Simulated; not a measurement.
**Guessed and relaxed cells of Ga2As3**

The guess for Ga2As3 was made by a generator: species swapped into a database cell of Sb2Te3 (R-3m, No. 166), with Ga on the Sb sites and As on the Te sites. Lengths were set from tabulated atomic sizes, so they are only a guess.

POSCAR.start

```
Ga As
1.0
     1.85933    1.07348    8.85420
    -1.85933    1.07348    8.85420
     0.00000   -2.14697    8.85420
Ga As
2 3
Direct
  0.39880 0.39880 0.39880
  0.60120 0.60120 0.60120
  0.78720 0.78720 0.78720
  0.21280 0.21280 0.21280
  0.00000 0.00000 0.00000
```

Level of theory: DFT PBE, scalar-relativistic, plane waves, PAW. Cutoff 420 eV, Gaussian smearing, Γ-centred meshes. Cell and atoms relax first on a coarse mesh, the cell is then made exact in the group found at 0.06 to 0.08 Å, and last on a converged mesh; the steps can't lower the symmetry of their start. No spin polarisation.

POSCAR.end

```
Ga As
1.0
     1.92639    1.11220    8.07730
    -1.92639    1.11220    8.07730
     0.00000   -2.22441    8.07730
Ga As
2 3
Direct
  0.39230 0.39230 0.39230
  0.60770 0.60770 0.60770
  0.80521 0.80521 0.80521
  0.19479 0.19479 0.19479
  0.00000 0.00000 0.00000
```

The symmetry stays R-3m (No. 166). The end has the tetradymite type. The volume per atom shrinks by 2.1 %, from 21.2 to 20.8 Å³. The shortest distance goes from 2.60 Å (Ga–As) to 2.61 Å (As–As). The ratio c/a of the conventional cell changes by a factor of 0.88.

```
Volume per atom                             : 20.77 Å³
Density                                     : 5.82 g/cm³
Energy over the elements                    : −0.03 eV/atom
Gap on the 12×12×12 mesh of the 5-atom cell : 0 eV (a metal)
```

The zero of energy is the elements' standard structures at the same level; no fitted shifts are applied. The formation energy is too near zero to say whether this cell lies below the elements.

The last run used Gaussian smearing of 0.10 eV. For metals, differences of a few meV/atom aren't resolved. An odd number of electrons in the primitive cell allows no gap without spin; a larger cell or a magnetic state could open one. The cell is a metal run without spin; a magnetic state may lie lower. The reference form of As is held partly by dispersion forces, which this level lacks. Symmetry constrained the relaxation, so the result can be a saddle point. Another cell of the same search, in P3m1, lies 199 meV/atom lower, so this cell isn't the stable form at this level.

Timing: 3 of the runs behind this (PBE cell relaxation; inputs of 5 to 10 atoms) took 27 s to 5.2 min of wall time each, on one thread of Intel Xeon 6975P-C (Granite Rapids). Launch command: `dft run input.yaml --threads 1 --pin off --max-ram 2560MiB --backend cpu --events-out ev --progress --plain --runs-dir out`. The hosts were shared, and the program was a development build.
